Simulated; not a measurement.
**How far is this SiAs₂ from the hull?**

Method: DFT PBE, scalar-relativistic, plane waves, PAW. All cells share a 420 eV cutoff and Γ-centred k meshes spaced about 0.3 Å⁻¹ or finer (0.25 for metals, 2π included). No spin polarisation.

The zero of energy is the elements' standard structures at the same level; no fitted shifts are applied.

Temperature and zero-point effects are left out. Weakly bound directions are ill-defined at this level, which has no dispersion term (C2/m, Pbam), and this can change margins and order among such cells. The reference form of As is held partly by dispersion forces, which this level lacks.

The competitors are the elements and 2 reference phases of this chemical system (from databases or known types: Si3As4, SiAs2), relaxed at the same level; other known phases may be missing.

The candidate was reached from: a relaxed cell, shaken at random and relaxed again.

```
Si As
1.0
     3.31815   -1.86697    0.00000
     3.31815    1.86697    0.00000
    -2.00117    0.00000   11.10881
Si As
2 4
Direct
  0.95496 0.95496 0.74874
  0.04504 0.04504 0.25126
  0.31696 0.31696 0.84660
  0.29442 0.29442 0.43609
  0.68304 0.68304 0.15340
  0.70558 0.70558 0.56392
```

Question: Is it stable, and against what?

Answer: Not the lowest form: another structure of the same formula lies lower. Its formation energy is 0.049 eV/atom. The lowest competing phase at this composition is this:

```tsv
phase	space group	source	share of atoms	ΔE_f (eV/atom)
SiAs2	Pbam (No. 55)	Materials Project	1.0000	-0.089
```

The candidate lies 138 meV/atom above this phase (137 meV/atom from unrounded values). The candidate matches no cell in the subsets of the Crystallography Open Database and the Materials Project at hand. It is metastable at best. Phonons aren't part of this comparison. The part of the Crystallography Open Database at hand lists this formula in another space group (No. 205). It holds As–As chains (shortest 2.49 Å).
